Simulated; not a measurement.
## ThSO: settings compared

Launch command:

```bash
dft run input.yaml --threads 1 --pin off --max-ram 2560MiB --backend cpu --events-out ev --progress --plain --runs-dir out
```

The input file (plane waves):

```yaml
crystal:
  lattice:
    - [3.887328, 0.0, 0.0]
    - [0.0, 3.887328, 0.0]
    - [0.0, 0.0, 6.792181]
  atoms:
    - { symbol: Th, position: [0.25, 0.25, 0.18955] }
    - { symbol: Th, position: [0.75, 0.75, 0.81045] }
    - { symbol: S, position: [0.25, 0.25, 0.6367] }
    - { symbol: S, position: [0.75, 0.75, 0.3633] }
    - { symbol: O, position: [0.75, 0.25, 0.0] }
    - { symbol: O, position: [0.25, 0.75, 0.0] }
  symmetry: { tolerance: 0.0003 }
kpoints:
  mp_grid: { grid: [5, 5, 3], shift: [0, 0, 0] }
magnetization:
  spin_polarized: false
scf:
  occupations: { method: fermi_dirac }
hamiltonian:
  pseudopotentials: { kind: paw }
  xc: r2scan
basis:
  ecutwfc: 500
output:
  forces: true
  stress: true
  eigenvalues: true
```

Origin of the cell: a known structure type with other elements, at an estimated volume, so it need not be a known compound.

The smearing width isn't typed, so it takes its default of 0.1 eV.

Output of this run (shortened):

```
SCF iter   1: F=—  HF=-29452.370256 eV  Δρ=1.23e-2  dr2=2.06e-1  dr2_τ=2.26e-1
SCF iter   2: F=—  HF=-29452.549669 eV  Δρ=5.39e-3  dr2=1.99e-2  dr2_τ=5.14e-3  defer=3
SCF iter   3: F=—  HF=-29452.550283 eV  Δρ=2.16e-3  dr2=2.60e-3  dr2_τ=3.10e-4  defer=3
SCF iter   4: F=—  HF=-29452.551091 eV  Δρ=5.72e-4  dr2=1.67e-4  dr2_τ=2.82e-5  defer=3
SCF iter   5: F=—  HF=-29452.551173 eV  Δρ=1.11e-4  dr2=9.06e-6  dr2_τ=6.05e-7  defer=3
SCF iter   6: F=—  HF=-29452.551179 eV  Δρ=2.41e-5  dr2=6.19e-7  dr2_τ=5.39e-8  defer=3
SCF iter   7: F=-29452.551179 eV  HF=-29452.551179 eV  Δρ=3.51e-6  dr2=1.25e-8  dr2_τ=9.73e-10
SCF 1 converged in 7 iterations: F = -29452.551179 eV  dr2 = 1.25e-8
SCF converged after 7 iterations
Free energy (F): -29452.551179 eV
Harris-Foulkes:  -29452.551179 eV  (|F-HF|=7.10e-9)
Internal energy: -29452.551125 eV  (E = F + TS)
E sigma→0 (E₀):  -29452.551152 eV
Entropy (-TS):   -0.000055 eV (-0.009 meV/atom)
Fermi energy:    13.667547 eV
--- Per-component energies (eV) ---
  E_band       = 48.699492
  E_kinetic    = 1034.400651
  E_local      = -1803.472138  (includes V_loc(G=0)·N_el)
  E_nonlocal   = 463.586482
  E_hartree    = 642.022326
  E_xc         = -1085.246888
  E_vxc        = -802.169790  (∫ρ·V_xc dr)
  E_paw        = -25689.064866  (= ΣΔE_a)
  E_vpaw       = -169.224624  (= ΣTr[D̂ρ^β])
  E_aug_tail   = 0.002111  (compensation charges beyond the density's cutoff)
  E_vtau       = 41.530827  (kinetic-family band-sum trace: ∫τ·v_τ [+ j·A + Jᵃ·Aᵃ] dr)
  E_ewald      = -3014.790986
  E_core_change = 0.012183  (= ΣΔE_core)
  E_smearing   = -0.000055  (= −TS)
  Σ components = -29452.551179   (vs F -29452.551179, Δ=0.00e0)
--- Forces (eV/Å), atoms counted from 1 ---
  atom   1  Th     0.000000     0.000000     2.341379
  atom   2  Th     0.000000     0.000000    -2.341379
  atom   3  S      0.000000     0.000000     0.253677
  atom   4  S      0.000000     0.000000    -0.253677
  atom   5  O      0.000000     0.000000    -0.000000
  atom   6  O      0.000000     0.000000     0.000000
  max |Σ_I F_I| component: 3.89e-16 eV/Å
--- Stress (GPa, compression-positive) ---
       11.111868       0.000000       0.000000
        0.000000      11.111868       0.000000
        0.000000       0.000000       8.011331
  P = ⅓ Tr σ = 10.0784 GPa (100.784 kbar)
```

The same input was run again with these changes:

1. `scf.mixing.algorithm` default → msr1; `scf.mixing.beta` default → 0.7; `kpoints.mp_grid.grid` [5, 5, 3] → [2, 2, 2]
2. `hamiltonian.hubbard` default → { sites: [{ species: Th, l: f, u_eff: 1.0 }], double_counting: amf }; `scf.eigensolver.kind` default → davidson; `basis.precision` default → f64
3. `hamiltonian.xc` r2scan → lda; `kpoints.mp_grid.shift` [0, 0, 0] → [0.5, 0.5, 0.5]
4. `scf.occupations.method` fermi_dirac → tetrahedron_uncorrected

| run | end | SCF iterations | P (GPa) | max force component (eV/Å) | moment (μB) | ΔE(σ→0) (meV/atom) |
| --- | --- | --- | --- | --- | --- | --- |
| base | converged | 7 | 10.08 | 2.341 | – | 0 |
| 1 | converged | 7 | 10.84 | 2.344 | – | 46.70 |
| 2 | converged | 10 | 10.07 | 2.338 | – | – |
| 3 | converged | 7 | 1.75 | 1.806 | – | – |
| 4 | converged | 7 | 10.08 | 2.341 | – | 0.00 |

Energies are compared only where functional, datasets, charge and starting cell are the same.

Not properties of the system: run 1 (too coarse or loose: `kpoints.mp_grid.grid` = [2, 2, 2]).

Caveats of the base run: no spin-orbit coupling, though heavy elements are present.

The base run took 6 s on 1 thread of Intel(R) Xeon(R) Platinum 8375C CPU @ 2.90GHz (Ice Lake), with other jobs on the host, peak memory 0.63 GiB, from the program's own first density.
